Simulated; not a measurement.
What DFT gives for SrCd2P2

```
Sr Cd P
1.0
     2.19485    3.80160    0.00000
    -2.19486    3.80160    0.00000
     0.00000    0.00000    7.29164
Sr Cd P
1 2 2
Direct
  0.00000 0.00000 0.00000
  0.33330 0.33340 0.63080
  0.66670 0.66660 0.36920
  0.33330 0.33340 0.25080
  0.66670 0.66660 0.74920
```

The numbers come from plane-wave PAW DFT: PBE, no spin polarisation, 420 eV, 7×7×4 Γ-centred k points, cold occupations (width 0.0318 eV). Nothing was relaxed.

Problem. What is the formation energy?

Solution. -0.62 eV an atom against the elements' usual phases (free molecules for gases, crystals otherwise, with no correction for O₂ or N₂), so it is bound against them; other compounds may still compete. Relaxing would lower it.

Problem. Which atom feels the largest force, and which way?

Solution. The largest is on Cd2 (and as large on other atoms): 0.14 eV/Å, components (0.00, 0.00, 0.14). It makes 71° with the line to a nearest neighbour, P5 at 2.68 Å.

Problem. Metal or insulator? Give the gap.

Solution. The gap is 0.70 eV, direct at the points sampled.

Problem. How is the charge shared?

Solution. Bader charges in e: Sr +1.41, Cd +0.49, P -1.19. In the mean Sr gives up most and P takes most.

Origin: a known structure type with other elements, at an estimated volume, so it need not be a known compound.

Run time: the run behind this (5 atoms in its input) took 63 s (wall time) on one thread (processor not recorded). The program was a development build.
